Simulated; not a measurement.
# Ga started on a Sr site in cubic perovskite SrHfO3, 40 atoms, charge 0

All numbers come from an electronic-structure code (PAW, plane waves, no spin–orbit coupling) at the single k point (¼, ¼, ¼) without its symmetry partners. The atoms were relaxed with PBEsol in a fixed cell; other functionals are single points on those atoms unless said otherwise. The valence top and gap of the host come from its small cell on a dense mesh, with the band extrema sought between the mesh points, lined up by the mean potential, PBEsol gap 3.72 eV, HSE06 gap 5.38 eV.

Relaxed structure:

```xyz
40
Lattice="8.2111 0.0000 0.0000 0.0000 8.2111 0.0000 0.0000 0.0000 8.2111" Properties=species:S:1:pos:R:3 pbc="T T T"
Sr    8.0225    0.1868    8.2041
Sr    8.1293    8.1489    4.1054
Sr    8.0097    4.1034    8.2071
Sr    0.0233    4.0151    4.0997
Sr    4.1026    0.1360    8.2073
Sr    4.2359    8.2004    4.1022
Sr    4.1096    4.2276    8.2034
Ga    3.4430    4.5348    4.1020
Hf    2.0684    2.0175    2.0629
Hf    2.0671    2.0195    6.1438
Hf    2.0234    6.1949    1.9758
Hf    2.0226    6.1938    6.2313
Hf    6.1259    2.0863    2.0765
Hf    6.1252    2.0874    6.1295
Hf    6.1438    6.1563    2.0475
Hf    6.1416    6.1552    6.1578
O     2.3495    2.3532    8.2106
O     1.7998    1.6685    4.1039
O     1.8383    5.6474    8.2102
O     2.4635    6.3490    4.1050
O     6.0222    1.8035    8.2082
O     6.4836    2.1637    4.1037
O     6.5330    6.3609    0.0009
O     5.8991    6.1513    4.1053
O     0.0335    2.3174    1.8190
O     0.0339    2.3105    6.3923
O     0.0325    5.9009    2.3753
O     0.0316    5.9026    5.8366
O     4.1135    1.6586    2.1909
O     4.1131    1.6647    6.0182
O     4.0988    6.3797    1.6913
O     4.0987    6.3726    6.5258
O     1.7801    8.1813    1.7133
O     1.7912    8.1814    6.4955
O     2.3453    4.0899    2.5374
O     2.3368    4.0909    5.6667
O     6.4525    0.0051    2.2070
O     6.4423    0.0056    6.0009
O     6.0053    4.1105    1.7205
O     6.0148    4.1126    6.4888
```

Chemical potentials μ are those of reference phases of the elements at zero temperature by the same functional (the usual solids, diamond for C, grey Sn, and the molecules H2, N2, O2, F2, Cl2, Br2 and S8).

```
functional  E(defect) − E(host) − Σ nμ + q·E_VBM (eV)  monopole (eV)  alignment (eV)  formation energy at E_F = VBM (eV)  moment (μB)                            wall time, shared host
    PBEsol                                       3.68           0.00            0.00                                3.68          1.0  4.7 min on 7 threads of Neoverse-V2 (relaxation)
     HSE06                                       3.75           0.00            0.00                                3.75          1.0               5.3 min on 7 threads of Neoverse-V2
```

HSE06 one-electron levels near the gap (the ten most localised at most), from the host's valence top:

| level (eV) | spin | filling | atoms sharing it | element of the atom with most weight |
| --- | --- | --- | --- | --- |
| 1.58 | up | 1.00 | 3.5 | Ga |
| 3.79 | down | 0.00 | 3.3 | Ga |

All elements are taken at their own reference at once; growth conditions shift these energies, within the limits that competing phases set.

The ideal cubic host may itself distort, and that gain is in these energies.

One k point and a cell of this size can leave errors of several tenths of an eV in such numbers.
